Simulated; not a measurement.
**WO₂ — coordination and 17O quadrupole coupling**

Cell: a measured structure from the Crystallography Open Database (COD), its atoms then relaxed with PBE in this cell.

Space group P2_1/c (No. 14); a = 5.5635, b = 4.8986, c = 5.6644 Å, β = 120.44°.

| site | Wyckoff | site symmetry | x | y | z |
| --- | --- | --- | --- | --- | --- |
| W | 4e | 1 | 0.7696 | 0.0066 | 0.7840 |
| O5 | 4e | 1 | 0.8865 | 0.7800 | 0.1216 |
| O9 | 4e | 1 | 0.6094 | 0.3017 | 0.9069 |

One atom of each set is listed.

Level of theory: DFT, PBEsol, plane waves and PAW, scalar-relativistic, collinear spin, 420 eV cutoff, Γ-centred 8×8×8 k-points, Fermi–Dirac smearing 0.05 eV. Start moments as typed (μB): 2 on each W, none on the rest.

Q(17O) = -25.58 mb.

(1) Rank these O sites by |C_Q|, smallest first.
A. O5: 3 W at 1.96–2.01 Å; also 1 W at 3.20 Å
B. O9: 3 W at 2.00–2.08 Å; also 1 W at 3.34 Å

Answers

(1) B (1.69 MHz, η = 0.70), A (1.98 MHz, η = 0.56).

At O9 V_zz stands upright on the plane through its three neighbours (within 1°).

With no gap above 0.1 eV, as in a metal, the gradients converge slowly in k; expect changes of a tenth or more on a denser mesh. Without spin–orbit coupling the gradients at and beside W can be off by some per cent, at some sites by more. The start moments die out, and the run ends without spin.

Time and hardware: the run behind this (12 atoms in its input) took 70 s (wall time) on 4 threads of Arm Neoverse V2, with a peak memory of 2 GiB. Launch command: `dft run input.yaml --threads 4 --pin off --max-ram 8192MiB --backend cpu --events-out ev --progress --plain --runs-dir out`. The host was shared, so the time is rough. The program was a development build.
